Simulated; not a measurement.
# BeCd₂Te₃: a bulk modulus from differences

The structure comes from a proposed guess, relaxed at this level; another structure or a mixture of phases may lie lower.

Level of theory: DFT PBE, scalar-relativistic, plane waves, PAW. Cutoff 420 eV, Γ-centred 4×4×4 mesh (12-atom cell), Gaussian smearing of 0.02 eV, no spin polarisation.

```cif
data_structure
_symmetry_space_group_name_H-M 'P 1'
_symmetry_Int_Tables_number 1
_cell_length_a 7.6871
_cell_length_b 7.6871
_cell_length_c 7.2494
_cell_angle_alpha 90.000
_cell_angle_beta 90.000
_cell_angle_gamma 60.081
_cell_volume 371.29
loop_
_atom_site_label
_atom_site_type_symbol
_atom_site_fract_x
_atom_site_fract_y
_atom_site_fract_z
_atom_site_occupancy
Be1 Be 0.15316 0.84684 0.49627 1
Be2 Be 0.84684 0.15316 0.99627 1
Cd1 Cd 0.83066 0.49005 0.50036 1
Cd2 Cd 0.50995 0.16934 0.50036 1
Cd3 Cd 0.49005 0.83066 0.00036 1
Cd4 Cd 0.16934 0.50995 0.00036 1
Te1 Te 0.16352 0.53732 0.39329 1
Te2 Te 0.46268 0.83648 0.39329 1
Te3 Te 0.86777 0.13223 0.34142 1
Te4 Te 0.53732 0.16352 0.89329 1
Te5 Te 0.83648 0.46268 0.89329 1
Te6 Te 0.13223 0.86777 0.84142 1
```

The cell was set to several volumes, with shape and atoms relaxed at each where symmetry leaves them free. Pressure is positive in compression, and energies count from the lowest row.

| row | V (Å³/atom) | P (GPa) | ΔE (meV/atom) | gap on mesh (eV) |
| --- | --- | --- | --- | --- |
| 1 | 27.228 | 6.97 | 72.0 | 1.74 |
| 2 | 28.156 | ? | ? | ? |
| 3 | 29.085 | 2.92 | 16.0 | 1.54 |
| 4 | 30.013 | 1.34 | 3.8 | 1.43 |
| 5 | 30.941 | 0.00 | 0.0 | 1.31 |
| 6 | 31.869 | -1.13 | 3.4 | 1.21 |
| 7 | 32.797 | -2.09 | 12.8 | 1.11 |
| 8 | 34.035 | -3.15 | 33.2 | 0.98 |

Question: Find B = −V·ΔP/ΔV from rows 4 and 6 and from rows 1 and 3, and from the two its slope B′ and its value B0 at zero pressure.

Answer: Rows 4 and 6 give −(30.013 + 31.869)/2 × (-1.13 − (1.34))/(31.869 − 30.013) = 41.2 GPa at a mean pressure of 0.11 GPa. Rows 1 and 3 give −(27.228 + 29.085)/2 × (2.92 − (6.97))/(29.085 − 27.228) = 61.4 GPa at a mean pressure of 4.95 GPa. So B′ = (61.4 − 41.2)/(4.95 − (0.11)) = 4.17 and B0 = 41.2 − 4.17 × (0.11) = 40.7 GPa. A third-order Birch–Murnaghan fit to all the energies gives B0 = 40.9 GPa and B′ = 4.5.

Question: Estimate the pressure and energy of row 2.

Answer: From row 5, V0 = 30.941 × (1 + (0.00)/40.7) = 30.941 Å³/atom. Murnaghan's form P = (B0/B′)·[(V0/V)^B′ − 1] gives (40.7/4.17) × [(30.941/28.156)^4.17 − 1] = 4.70 GPa; the computed pressure is 4.78 GPa, so the estimate is off by -0.08 GPa. The work of compression from row 3, with the mean of the two pressures, gives ΔE = 16.0 + (4.70 + 2.92)/2 × (29.085 − 28.156)/160.2 × 1000 = 38.1 meV/atom (1 eV/Å³ = 160.2 GPa); the computed value is 38.1 meV/atom.

Question: Fit the gap against pressure through the other rows and estimate it at the computed pressure of row 2.

Answer: Over the 7 rows the mean pressure is 0.6943 GPa and the mean gap is 1.331 eV. The sums of products of deviations are S_xx = 71.1 and S_xy = 5.296, so the slope is 5.296/71.1 = 0.07449 (r = 0.98, rms misfit 0.04 eV). At 4.78 GPa the line gives 1.331 + (0.07449) × (4.78 − 0.6943) = 1.64 eV. The computed value is 1.66 eV, so the line is off by -0.02 eV, no more than the largest miss among the fitted rows (0.06 eV).

Spin–orbit coupling, which can matter for Te, is left out. Kohn–Sham gaps at this level usually fall short of measured ones. The missing spin–orbit coupling can work the other way here. All volumes keep the k mesh of the relaxed cell. A later test with randomly moved atoms came back to the same energy, though modes that don't fit the test's cell weren't probed.

Wall-clock times with 12 atoms in the input, where recorded: PBE cell relaxation (2 runs), 1.7 to 3.2 min each; PBE fixed-volume relaxation (7 runs), 2.3 to 3 min each. They ran on one thread of Intel Xeon 6975P-C (Granite Rapids). Launch command: `dft run input.yaml --threads 1 --pin off --max-ram 2560MiB --backend cpu --events-out ev --progress --plain --runs-dir out`. Each time covers all that its run computed. The hosts were shared, so the times are rough. The program was a development build.
